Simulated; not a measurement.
The cell is an ordered 4-atom cell of Be2TeO on the zincblende lattice (P-4m2); cell and atoms were relaxed with r2SCAN. It is tetragonal, P-4m2 (No. 115); conventional cell a = 3.440 Å, c = 4.598 Å, 13.61 Å³ an atom. Around O lie 4 Be at 1.85 Å; around Be lie 2 O at 1.85 Å and 2 Te at 2.35 Å; around Te lie 4 Be at 2.35 Å.

The questions ask for values computed with a PAW code on this geometry. These are computed values for a non-magnetic cell that may be hypothetical; none is a measurement.

Q: Is there a gap with r2SCAN, and of what kind?

A: r2SCAN gives no gap: the lowest nominally empty band dips 0.55 eV below the top of the last filled one (its bottom at M–Γ (0.90 of the way from M), the top at R), so the cell is a metal or semimetal at this level.

Q: How does the gap change from r2SCAN to PBE (8×8×6)?

A: PBE gives no gap: the lowest nominally empty band dips 0.67 eV below the top of the last filled one (its bottom at M–Γ (0.90 of the way from M), the top at R), so the cell is a metal or semimetal at this level.

Q: What does PBE+SOC give for the gap (8×8×6 mesh)?

A: PBE+SOC gives no gap: the lowest nominally empty band dips 0.44 eV below the top of the last filled one (its bottom at M–Γ (0.90 of the way from M), the top at R), so the cell is a metal or semimetal at this level. Spin-orbit coupling itself accounts for +0.24 eV.

Only the levels marked +SOC include spin-orbit coupling.

Where an edge lies off the special points, it is a point of the mesh or the k point where a search put PBE's edge or least direct gap, reused for the other functionals, whose own edges may lie a little apart.

Timing: 5 timed runs behind this (inputs of 4 atoms) needed 5.6 to 29 s of wall time each (median 23 s), on 2 threads (processor not recorded). Among them: PBE band structure, 5.6 s; r2SCAN single point, 9.9 s; PBE relaxation, 28 s; r2SCAN relaxation, 29 s. Launch command: `dft run input.yaml --threads 2 --pin off --max-ram 2211MiB --backend cpu --events-out ev --progress --plain --runs-dir out`. The times give a sense of scale, and aren't a controlled comparison. The program was a development build.
